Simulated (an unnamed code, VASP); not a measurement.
**Cross-check of Al27SbN26 (Sb_N) between VASP and the unnamed code**

Aim: how closely do two programs agree when they are given the same cell, functional and k mesh? Of the first pair: The structure shown is the start of the unnamed-code relaxation below; VASP solves that cell, so the two are compared at the walk's first step.

Calculated with the unnamed code; plane waves, with VASP 6.6.1 beside it; r2SCAN.

## (1) Set-up

The cell holds 54 atoms: 27 Al, 26 N and 1 Sb. Cell: a = 9.269 Å, b = 9.269 Å, c = 9.269 Å, α = 60.0°, β = 60.0°, γ = 60.0°. It derives from AlN (AlN (F-43m)). Nearest the centre at fractional (0.417, 0.417, 0.417): Sb54 at 0.05 Å, Al14 at 1.86 Å, Al17 at 1.88 Å, Al23 at 1.88 Å, Al15 at 1.93 Å, N35 at 3.04 Å, N49 at 3.05 Å, N43 at 3.06 Å.

As a file:

```xyz
54
Lattice="0.0000 6.5542 6.5542 6.5542 0.0000 6.5542 6.5542 6.5542 0.0000" Properties=species:S:1:pos:R:3 pbc="T T T"
Al    6.5244    6.5626    0.0393
Al    2.1597    8.6973    6.5660
Al   10.8779    4.3845    6.5409
Al    8.7641   13.0652    8.7400
Al    4.3541    2.1967    2.2308
Al    6.5921   10.9086    8.7100
Al    4.4163    6.5455   10.9388
Al    6.5473    2.1791    4.4187
Al    8.7584    4.4153    4.3650
Al    6.5302    8.6972    2.1713
Al    8.7469    4.4182    8.7465
Al    4.3583    6.5092    2.1659
Al    2.1787    2.2330    4.3808
Al    4.3688    4.4170    4.3850
Al    6.5506    6.6001    4.3500
Al   10.8885    8.7685    6.5739
Al    6.5496    4.4092    6.5842
Al    8.7464    6.6004    6.5367
Al    6.5623    4.3456   10.8804
Al    2.2187    6.5900    4.3776
Al   10.8805    8.7540   10.9033
Al    2.1967    4.3936    6.5121
Al    4.3424    6.5122    6.5558
Al    6.5223    8.7493    6.5171
Al    4.4192    4.3742    8.7393
Al    6.5463    6.5116    8.7139
Al    8.7122    8.7493    8.6979
N     1.0824    1.0941    1.1413
N     3.3075    3.2762    1.0527
N     5.4834    5.4193    1.0773
N     3.3221    1.0870    3.2983
N     5.4124    3.2723    3.2828
N     7.6541    5.4300    3.3150
N     5.4852    1.0597    5.4321
N     7.6253    3.3221    5.4662
N     9.8613    5.4227    5.4532
N     1.0442    3.2841    3.2655
N     3.2801    5.4127    3.2683
N     5.4213    7.6390    3.2487
N     3.3056    3.2746    5.4208
N     7.6619    7.6487    5.5094
N     5.4643    3.2272    7.6465
N     7.6522    5.4401    7.6019
N     9.7993    7.6824    7.6605
N     1.0502    5.4598    5.4886
N     3.2697    7.6105    5.4956
N     5.5070    9.8155    5.4761
N     3.2739    5.5111    7.6542
N     5.4317    7.6182    7.6185
N     7.6496    9.8465    7.6941
N     5.5058    5.4413    9.8433
N     7.6762    7.6863    9.8253
N     9.8501    9.8753    9.8167
Sb    5.4600    5.4163    5.4413
```

## (2) the unnamed code: relaxation, r2SCAN

The unnamed code runs on its PAW soft_1 files.

The two programs are compared at the cell with which this relaxation starts, whose forces are those of its first step.

input.yaml reads:

```yaml
crystal:
  lattice:
    - [0.0, 6.55418986, 6.55418986]
    - [6.55418986, 0.0, 6.55418986]
    - [6.55418986, 6.55418986, 0.0]
  atoms:
    - { symbol: Al, position: [0.0, 0.0, 0.0] }
    - { symbol: "N", position: [0.08333333, 0.08333333, 0.08333333] }
    - { symbol: Al, position: [0.0, 0.0, 0.33333333] }
    - { symbol: "N", position: [0.08333333, 0.08333333, 0.41666667] }
    - { symbol: Al, position: [0.0, 0.0, 0.66666667] }
    - { symbol: "N", position: [0.08333333, 0.08333333, 0.75] }
    - { symbol: Al, position: [0.0, 0.33333333, 0.0] }
    - { symbol: "N", position: [0.08333333, 0.41666667, 0.08333333] }
    - { symbol: Al, position: [0.0, 0.33333333, 0.33333333] }
    - { symbol: "N", position: [0.08333333, 0.41666667, 0.41666667] }
    - { symbol: Al, position: [0.0, 0.33333333, 0.66666667] }
    - { symbol: "N", position: [0.08333333, 0.41666667, 0.75] }
    - { symbol: Al, position: [0.0, 0.66666667, 0.0] }
    - { symbol: "N", position: [0.08333333, 0.75, 0.08333333] }
    - { symbol: Al, position: [0.0, 0.66666667, 0.33333333] }
    - { symbol: "N", position: [0.08333333, 0.75, 0.41666667] }
    - { symbol: Al, position: [0.0, 0.66666667, 0.66666667] }
    - { symbol: "N", position: [0.08333333, 0.75, 0.75] }
    - { symbol: Al, position: [0.33333333, 0.0, 0.0] }
    - { symbol: "N", position: [0.41666667, 0.08333333, 0.08333333] }
    - { symbol: Al, position: [0.33333333, 0.0, 0.33333333] }
    - { symbol: "N", position: [0.41666667, 0.08333333, 0.41666667] }
    - { symbol: Al, position: [0.33333333, 0.0, 0.66666667] }
    - { symbol: "N", position: [0.41666667, 0.08333333, 0.75] }
    - { symbol: Al, position: [0.33333333, 0.33333333, 0.0] }
    - { symbol: "N", position: [0.41666667, 0.41666667, 0.08333333] }
    - { symbol: Al, position: [0.33333333, 0.33333333, 0.33333333] }
    - { symbol: Sb, position: [0.41666667, 0.41666667, 0.41666667] }
    - { symbol: Al, position: [0.33333333, 0.33333333, 0.66666667] }
    - { symbol: "N", position: [0.41666667, 0.41666667, 0.75] }
    - { symbol: Al, position: [0.33333333, 0.66666667, 0.0] }
    - { symbol: "N", position: [0.41666667, 0.75, 0.08333333] }
    - { symbol: Al, position: [0.33333333, 0.66666667, 0.33333333] }
    - { symbol: "N", position: [0.41666667, 0.75, 0.41666667] }
    - { symbol: Al, position: [0.33333333, 0.66666667, 0.66666667] }
    - { symbol: "N", position: [0.41666667, 0.75, 0.75] }
    - { symbol: Al, position: [0.66666667, 0.0, 0.0] }
    - { symbol: "N", position: [0.75, 0.08333333, 0.08333333] }
    - { symbol: Al, position: [0.66666667, 0.0, 0.33333333] }
    - { symbol: "N", position: [0.75, 0.08333333, 0.41666667] }
    - { symbol: Al, position: [0.66666667, 0.0, 0.66666667] }
    - { symbol: "N", position: [0.75, 0.08333333, 0.75] }
    - { symbol: Al, position: [0.66666667, 0.33333333, 0.0] }
    - { symbol: "N", position: [0.75, 0.41666667, 0.08333333] }
    - { symbol: Al, position: [0.66666667, 0.33333333, 0.33333333] }
    - { symbol: "N", position: [0.75, 0.41666667, 0.41666667] }
    - { symbol: Al, position: [0.66666667, 0.33333333, 0.66666667] }
    - { symbol: "N", position: [0.75, 0.41666667, 0.75] }
    - { symbol: Al, position: [0.66666667, 0.66666667, 0.0] }
    - { symbol: "N", position: [0.75, 0.75, 0.08333333] }
    - { symbol: Al, position: [0.66666667, 0.66666667, 0.33333333] }
    - { symbol: "N", position: [0.75, 0.75, 0.41666667] }
    - { symbol: Al, position: [0.66666667, 0.66666667, 0.66666667] }
    - { symbol: "N", position: [0.75, 0.75, 0.75] }
  host:
    repeats: [3, 3, 3]
    atoms:
      - { symbol: Al, position: [0.0, 0.0, 0.0] }
      - { symbol: "N", position: [0.25, 0.25, 0.25] }
basis:
  ecutwfc: 500
  xc_grid: 2
hamiltonian:
  xc: r2scan
  pseudopotentials: { kind: paw, paw: { folder: soft_1 } }
kpoints:
  mp_grid: { grid: [1, 1, 1], shift: [0.25, 0.25, 0.25] }
scf:
  occupations: { method: fixed }
  max_iter: 80
output:
  forces: true
  charged_corrections:
    epsilon: 4.64
    static_epsilon: 8.51
    defect_position: [0.416667, 0.416667, 0.416667]
relax:
  f_tol: 0.02
  max_steps: 80
  random_displacement: { amplitude: 0.05, seed: 4596 }
checkpoint:
  write: "../q0.relax.run"
  compress: false
  write_wavefunctions: true
  write_every: 100000
```

Run with:

```bash
$ dft run input.yaml --threads 4 --pin off --max-ram 7536MiB --backend cpu --events-out ev --progress --plain --runs-dir out
```

Numbers of over 12 decimals in the logs are rounded to 6 here.

Log:

```text
Engine: dft, aarch64-unknown-linux-gnu
Pseudopotentials: kind: paw
Pseudopotential: Al, paw, valence charge 3, recommended cutoff 500 eV (meta_gga), soft_1/Al.paw
Pseudopotential: N, paw, valence charge 5, recommended cutoff 500 eV (meta_gga), soft_1/N.paw
Pseudopotential: Sb, paw, valence charge 15, recommended cutoff 500 eV (meta_gga), soft_1/Sb.paw
Functional definition: r2SCAN
  parameter k0 = 0.174
  parameter k1 = 0.065
  parameter a1 = 4.9479
  exchange = r2scan_x(k0 = k0, k1 = k1, a1 = a1)
  correlation = r2scan_c
Crystal: 54 atoms, lattice volume = 563.102 Å³
Basis set: ecut = 500 eV, 14331 PW (Γ), exchange–correlation on 144×144×144 points (8 copies of the dense FFT grid, shifted against one another)
Bands: 167, of which v1, the nominal top of the filled ones, is band 113 counted from 1 (112 counted from 0)
Symmetry: 1 space group operations
k-points: 1
Non-local potential: Al, projectors of the file, l = 0: 2, l = 1: 2, l = 2: 1
Non-local potential: N, projectors of the file, l = 0: 2, l = 1: 2, l = 2: 1
Non-local potential: Sb, projectors of the file, l = 0: 2, l = 1: 2, l = 2: 2, l = 3: 1
PAW form: soft (Blöchl's): semilocal exchange-correlation on the pseudo side does not see the compensation charge
PAW frozen core: Al, regenerated for the run's functional (the file was generated under x = pbe(κ = 0.804, μ = 0.219515), c = pbe(β = 0.066725))
PAW frozen core: N, regenerated for the run's functional (the file was generated under x = pbe(κ = 0.804, μ = 0.219515), c = pbe(β = 0.066725))
PAW frozen core: Sb, regenerated for the run's functional (the file was generated under x = pbe(κ = 0.804, μ = 0.219515), c = pbe(β = 0.066725))
PAW one-centre angular grid: Al, 302 points (default); XC on 160 Gauss nodes
PAW one-centre angular grid: N, 302 points (default); XC on 160 Gauss nodes
PAW one-centre angular grid: Sb, 590 points (default); XC on 160 Gauss nodes
Initial density: superposition of atomic densities (chi_scale 0.1, normalization cell, long waves kept (reshape's long-wave potential 0.38 eV rms))
Initial wavefunctions: pseudopotential atomic-orbital guess
Functional: x = r2scan, c = r2scan; τ floored in thin density (d = 2e-4 eV/Å³)
SCF iter   1: F=—  HF=-31180.847573 eV  |F-HF|=—  |Δ(HF+E_count)|=         —  Δρ=1.31e-1  dr2=1.24e2  dr2_τ=1.41e1  ethr=3.10e-3  ⟨swp⟩=5.0  Hψ=546  notcnv=0  defer=51
preconditioner: auto → Resta (q_TF=auto, 2.343 Å⁻¹)  ε∞=3.3  [insulator: Δε(μ)=4.788 eV  Ē_g=15.100 eV  n_scr=112 (ndim 8)  ℏωp=23.0 eV  f_vac=0.000  ε∞_Penn≈3.3]
SCF iter   2: F=—  HF=-31151.416572 eV  |F-HF|=—  |Δ(HF+E_count)|=    2.94e1  Δρ=4.81e-2  dr2=1.14e1  dr2_τ=2.51e0  ethr=3.10e-3  ⟨swp⟩=5.0  Hψ=366  notcnv=0  defer=52
SCF iter   3: F=—  HF=-31153.120354 eV  |F-HF|=—  |Δ(HF+E_count)|=    1.70e0  Δρ=2.33e-2  dr2=2.35e0  dr2_τ=1.25e-1  ethr=3.10e-3  ⟨swp⟩=3.0  Hψ=209  notcnv=0  defer=52
SCF iter   4: F=—  HF=-31153.268242 eV  |F-HF|=—  |Δ(HF+E_count)|=   1.48e-1  Δρ=2.78e-3  dr2=2.73e-2  dr2_τ=3.98e-3  ethr=1.04e-3  ⟨swp⟩=4.0  Hψ=292  notcnv=0  defer=52
SCF iter   5: F=—  HF=-31153.274724 eV  |F-HF|=—  |Δ(HF+E_count)|=   6.48e-3  Δρ=8.78e-4  dr2=4.17e-3  dr2_τ=4.96e-4  ethr=1.21e-5  ⟨swp⟩=2.0  Hψ=234  notcnv=0  defer=52
SCF iter   6: F=—  HF=-31153.274311 eV  |F-HF|=—  |Δ(HF+E_count)|=   4.13e-4  Δρ=3.06e-4  dr2=5.00e-4  dr2_τ=6.81e-5  ethr=1.85e-6  ⟨swp⟩=2.0  Hψ=282  notcnv=0  defer=52
SCF iter   7: F=—  HF=-31153.274348 eV  |F-HF|=—  |Δ(HF+E_count)|=   3.64e-5  Δρ=7.83e-5  dr2=3.01e-5  dr2_τ=4.18e-6  ethr=2.21e-7  ⟨swp⟩=2.0  Hψ=232  notcnv=0  defer=52
SCF iter   8: F=-31153.274349 eV  HF=-31153.274349 eV  |F-HF|=3.39e-7  |Δ(HF+E_count)|=   9.36e-7  Δρ=1.91e-5  dr2=1.46e-6  dr2_τ=1.54e-7  ethr=4.42e-9  ⟨swp⟩=4.0  Hψ=505  notcnv=0
SCF 1 converged in 8 iterations: F = -31153.274349 eV  dr2 = 1.46e-6
  greatest PAW one-centre occupation: 0.996 electrons in one spin orbital (limit 2), on the Sb atom at site 27 (counted from 0), in its partial waves of l = 2
relax step   1: F+E_penalty+E_count = -31153.27434900 eV  Δ(F+E_penalty+E_count) = +0.000e0 eV  max|allowed force component| = 1.464e1 eV/Å  Δτ_max = 0.0000 Å  (8 SCF iters, dr2 threshold 1.00e-5 eV, accepted)
Initial density: handed on by an earlier stage of this run
Initial wavefunctions: those handed on with the density
iter 1 solved again at ethr=1.33e-4 eV; its pass at ethr=3.10e-3 eV (dr2=3.02e-1 eV) is discarded
SCF iter   1: F=—  HF=-31163.787187 eV  |F-HF|=—  |Δ(HF+E_count)|=         —  Δρ=8.29e-3  dr2=3.05e-1  dr2_τ=2.24e-1  ethr=1.33e-4  ⟨swp⟩=1.0  Hψ=597  notcnv=0  defer=48
preconditioner: auto → Resta (q_TF=auto, 2.343 Å⁻¹)  ε∞=3.7  [insulator: Δε(μ)=3.627 eV  Ē_g=14.076 eV  n_scr=112 (ndim 8)  ℏωp=23.0 eV  f_vac=0.000  ε∞_Penn≈3.7]
[...]
atom   8  N     -0.00194401     0.00544205     0.00544518
  atom   9  Al    -0.00583817    -0.00364213    -0.01388602
  atom  10  N      0.00452930     0.00000886     0.00005987
  atom  11  Al    -0.00148890    -0.00103773     0.00080186
  atom  12  N      0.00425935     0.00356044    -0.00878735
  atom  13  Al    -0.00548751     0.00961488    -0.00687174
  atom  14  N     -0.00074527     0.00081745     0.00110326
  atom  15  Al    -0.00347357     0.00435494     0.00159123
  atom  16  N      0.01057340    -0.00555936     0.00036564
  atom  17  Al    -0.00403772    -0.00055614     0.00177434
  atom  18  N     -0.00144064     0.00348199    -0.00186741
  atom  19  Al     0.00700767     0.00102217     0.00771895
  atom  20  N      0.00131257     0.00750610     0.00127285
  atom  21  Al    -0.00625803    -0.01169609    -0.00216796
  atom  22  N      0.00461226     0.00912467     0.00487628
  atom  23  Al     0.00286275    -0.00353218     0.00085439
  atom  24  N     -0.00662015     0.00108224     0.00597249
  atom  25  Al    -0.01062050     0.00287513    -0.00654765
  atom  26  N      0.00113131    -0.00051589     0.00423105
  atom  27  Al    -0.00289640    -0.00657804    -0.00540394
  atom  28  Sb    -0.00450830    -0.00274166    -0.00108877
  atom  29  Al     0.00270524    -0.01278053     0.00156802
  atom  30  N     -0.00691737     0.00188290     0.00013845
  atom  31  Al     0.00530018     0.00569319    -0.00245564
[...]
atom  47  Al    -0.00238986    -0.00556058    -0.00453917
  atom  48  N      0.00266294    -0.00410777     0.00132362
  atom  49  Al     0.00344543     0.00032631    -0.00424629
  atom  50  N     -0.00284654     0.00300053     0.00168654
  atom  51  Al    -0.00175010    -0.00496634    -0.00529965
  atom  52  N      0.00376198     0.00261455    -0.00307119
  atom  53  Al     0.00048944    -0.00011788     0.00027067
  atom  54  N     -0.00524524    -0.00126232    -0.00373009
  max |Σ_I F_I| component: 3.63e-3 eV/Å
--- Band table (eV) ---
  k-point 0: bands = [... 109 lower, 7.0545, 8.8847, 9.2083, 9.2091, 11.6907, 12.0030, 12.0056, 12.3611, ... 50 higher]
--- Relaxed structure (7 steps of the walk, 6 accepted, 0 SCFs on fresh bases) ---
  F+E_penalty+E_count = -31168.68331365 eV   max|allowed force component| = 1.866e-2 eV/Å
  atoms:
    - { symbol: Al, position: [-0.0004568, -0.000111756, -0.000261477] }
    - { symbol: N, position: [0.083496, 0.083819, 0.083747] }
    - { symbol: Al, position: [-0.000112195, -0.000789334, 0.333430] }
    - { symbol: N, position: [0.083699, 0.084001, 0.415465] }
    - { symbol: Al, position: [-0.000382986, -2.5978968478772562e-5, 0.666665] }
    - { symbol: N, position: [0.083503, 0.083671, 0.749868] }
    - { symbol: Al, position: [-0.0003019, 0.333540, -0.000615049] }
    - { symbol: N, position: [0.083667, 0.415776, 0.083810] }
    - { symbol: Al, position: [-0.000183581, 0.333567, 0.333311] }
    - { symbol: N, position: [0.074143, 0.416941, 0.416872] }
    - { symbol: Al, position: [-0.000491255, 0.333360, 0.666582] }
    - { symbol: N, position: [0.074070, 0.416976, 0.759121] }
    - { symbol: Al, position: [-0.000476249, 0.667031, -0.000296715] }
    - { symbol: N, position: [0.083439, 0.750020, 0.083550] }
    - { symbol: Al, position: [-0.000566833, 0.666618, 0.333273] }
    - { symbol: N, position: [0.074197, 0.758905, 0.416916] }
    - { symbol: Al, position: [-0.000593839, 0.666681, 0.666692] }
    - { symbol: N, position: [0.083430, 0.750072, 0.749803] }
    - { symbol: Al, position: [0.333171, -0.000605386, -8.548408711975264e-5] }
    - { symbol: N, position: [0.415141, 0.084039, 0.083957] }
    - { symbol: Al, position: [0.333242, -0.000326071, 0.333518] }
    - { symbol: N, position: [0.416885, 0.073795, 0.417000] }
    - { symbol: Al, position: [0.333251, -0.000601474, 0.666709] }
    - { symbol: N, position: [0.416843, 0.073538, 0.759654] }
    - { symbol: Al, position: [0.333160, 0.333630, -0.000174042] }
    - { symbol: N, position: [0.416860, 0.416984, 0.074043] }
    - { symbol: Al, position: [0.315769, 0.315514, 0.315688] }
    - { symbol: Sb, position: [0.417349, 0.415890, 0.416868] }
    - { symbol: Al, position: [0.315857, 0.315367, 0.719519] }
    - { symbol: N, position: [0.416924, 0.417153, 0.759283] }
    - { symbol: Al, position: [0.333190, 0.666664, -0.000574561] }
    - { symbol: N, position: [0.416815, 0.759072, 0.074074] }
    - { symbol: Al, position: [0.316028, 0.718554, 0.315908] }
    - { symbol: N, position: [0.416951, 0.759106, 0.417100] }
    - { symbol: Al, position: [0.333186, 0.666783, 0.666778] }
    - { symbol: N, position: [0.416895, 0.749999, 0.750038] }
    - { symbol: Al, position: [0.666312, -2.652367723121607e-5, -0.000128244] }
    - { symbol: N, position: [0.749673, 0.083642, 0.083620] }
    - { symbol: Al, position: [0.666631, -0.000724003, 0.333356] }
    - { symbol: N, position: [0.759599, 0.073316, 0.417005] }
    - { symbol: Al, position: [0.666675, -0.000781609, 0.666792] }
    - { symbol: N, position: [0.749659, 0.083641, 0.749923] }
    - { symbol: Al, position: [0.666591, 0.333349, -0.000587882] }
    - { symbol: N, position: [0.759423, 0.416922, 0.073697] }
    - { symbol: Al, position: [0.720015, 0.315122, 0.315462] }
    - { symbol: N, position: [0.759263, 0.416989, 0.416968] }
    - { symbol: Al, position: [0.666656, 0.333346, 0.666663] }
    - { symbol: N, position: [0.750044, 0.416911, 0.749966] }
    - { symbol: Al, position: [0.666642, 0.666647, -0.000601682] }
    - { symbol: N, position: [0.749599, 0.750034, 0.083574] }
    - { symbol: Al, position: [0.666666, 0.666637, 0.333301] }
    - { symbol: N, position: [0.750016, 0.749873, 0.416933] }
    - { symbol: Al, position: [0.666509, 0.666470, 0.666524] }
    - { symbol: N, position: [0.750020, 0.749912, 0.750041] }
```

Wall time 51 s (4 threads of Arm Neoverse V2, shared host); peak memory 1.2 GiB.

(Part 1 of 2 ends here.)

[Lines on the potential files, build, host, timing and source positions are cut from VASP's logs without a mark.]

[Logs are printed without paths, hosts, clocks, repeated set-up lines and the standing remarks that a program may print on its own settings, such as how far it seeks lower states.]

[Hosts, paths, dates, database ids (printed as entryN), source tags and the programs' standing remarks are cut or masked in the printed files.]

[VASP runs that did not converge can be left out without a line of their own.]
